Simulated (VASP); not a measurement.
Crystal: ZrSe2.

```
Zr Se
1.0
     6.44062    0.00000    0.00000
     0.00000    6.44062    0.00000
     0.00000    0.00000    3.86579
Zr Se
2 4
Direct
  0.00000 0.00000 0.00000
  0.50000 0.50000 0.50000
  0.30130 0.30130 0.00000
  0.19870 0.80130 0.50000
  0.80130 0.19870 0.50000
  0.69870 0.69870 0.00000
```

The cell was built by a generator and needn't be a form met in nature.

Program: VASP 6.6.1. Alike in all runs: task single point; potentials or basis VASP PAW PBE potentials, release 64 (Zr_sv, Se); no spin polarisation; cell as given; cutoff (eV) 520; smearing gaussian 0.01 eV.

Order these runs on this cell by their band gap on the k mesh, lowest first.
A. level PBE; k mesh 4 × 4 × 4; mesh quality not flagged
B. level PBE-based screened hybrid; k mesh 2 × 2 × 4; exchange at q = 0 truncated; grid for exact exchange (PRECFOCK) Fast; screening parameter 0.1; share of exact exchange 1; mesh quality coarse
C. level HSE06; k mesh 2 × 2 × 4; exchange at q = 0 truncated; grid for exact exchange (PRECFOCK) Fast; screening parameter 0.2079 1/A; mesh quality coarse

A (0.18 eV), C (0.73 eV), B (4.79 eV).

Caveats: some runs use coarse meshes.

A k mesh can miss the band edges.

Time and hardware: 3 timed runs behind this (inputs of 6 atoms) took 3.4 to 30 min of wall time each, on one MPI rank of Intel Xeon Platinum 8488C (Sapphire Rapids). Of these: PBE single point, 3.4 min; HSE06 single point, 14 min. Launch command: `mpirun -np 1 vasp_std > vasp.out`. Each time covers all that its run computed. The hosts were shared, so the times are rough.
